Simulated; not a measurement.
## Relaxation: BaCrO3

Input:

```yaml
crystal:
  lattice:
    - [3.81498451, 0.0, 0.0]
    - [0.0, 3.81498451, 0.0]
    - [0.0, 0.0, 3.81498451]
  atoms:
    - { symbol: Cr, position: [0.0, 0.0, 0.0], spin: 2.0 }
    - { symbol: O, position: [0.5, 0.0, 0.0] }
    - { symbol: O, position: [0.0, 0.5, 0.0] }
    - { symbol: O, position: [0.0, 0.0, 0.5] }
    - { symbol: Ba, position: [0.5, 0.5, 0.5] }
kpoints:
  mp_grid: { grid: [6, 6, 6], shift: [0, 0, 0] }
magnetization:
  spin_polarized: true
scf:
  occupations: { method: fermi_dirac, width: 0.0726 }
  lower_state_search: "off"
hamiltonian:
  pseudopotentials: { kind: paw }
  xc: r2scan
basis:
  ecutwfc: 500
  fft_grid_basis: typed
relax:
  max_steps: 60
  cell: { p_target: 0.0 }
output:
  forces: true
  stress: true
  eigenvalues: true
  bader: true
  populations: true
  elf: true
  write_potential: true
  volumetric_format: npy
  dos:
    e_range: [-12, 8]
    de: 0.05
    projected: { site_lists: { Ba: [Ba], Cr: [Cr], O: [O] } }
checkpoint:
  read: saved_state
```

Launch command:

```bash
dft run input.yaml --threads 2 --pin off --max-ram 4096MiB --backend cpu --events-out ev --progress --plain --runs-dir out
```

Origin of the cell: a known structure type with other elements, at an estimated volume, so it need not be a known compound.

The saved state is a converged single point of the same cell, with its larger moments on Cr1 up.

Steps («new basis» is an SCF on plane waves selected anew at the same cell):

```csv
step,ΔF (meV/atom),max force component (eV/Å),P (GPa),volume (Å³),SCF iterations,step was
1,0.0,0.000,16.91,55.52,9,accepted
2,-43.3,0.000,2.20,59.37,11,accepted
3,-44.2,0.000,0.29,60.00,7,accepted
4,-44.2,0.000,0.00,60.09,6,accepted
5,-44.7,0.000,-0.02,60.09,11,new basis
```

Before:

Space group Pm-3m (No. 221); the run's cell has a = 3.815 Å, b = 3.815 Å, c = 3.815 Å, α = 90.00°, β = 90.00°, γ = 90.00°. Shortest distances: Cr–O 1.91 Å, O–O 2.70 Å, Ba–O 2.70 Å, Ba–Cr 3.30 Å.

After:

Space group Pm-3m (No. 221); the run's cell has a = 3.917 Å, b = 3.917 Å, c = 3.917 Å, α = 90.00°, β = 90.00°, γ = 90.00°. Shortest distances: Cr–O 1.96 Å, O–O 2.77 Å, Ba–O 2.77 Å, Ba–Cr 3.39 Å.

```yaml
crystal:
  lattice:
    - [3.91691, 0.00000, 0.00000]
    - [0.00000, 3.91691, 0.00000]
    - [0.00000, 0.00000, 3.91691]
  atoms:
    - { symbol: Cr, position: [0.00000, 0.00000, 0.00000] }
    - { symbol: O, position: [0.50000, 0.00000, 0.00000] }
    - { symbol: O, position: [0.00000, 0.50000, 0.00000] }
    - { symbol: O, position: [0.00000, 0.00000, 0.50000] }
    - { symbol: Ba, position: [0.50000, 0.50000, 0.50000] }
```

| Property | Result |
| --- | --- |
| Free energy lowered by | 44.7 meV/atom |
| Volume change | 8.23 % |
| Final pressure | -0.02 GPa |
| Relaxation steps listed | 5 |
| Formation energy (elements under the same functional, gases as molecules, uncorrected) | -2.573 eV/atom |
| Site moments at the end (small spheres, which read low) | Cr1 +1.8 μB |
| Total moment | 2.00 μB |

Caveats: the relaxation held the start's symmetry, so the end may be a saddle point.

It ran for 50 s of wall time on 2 CPU thread(s) of a shared host, from a saved density.
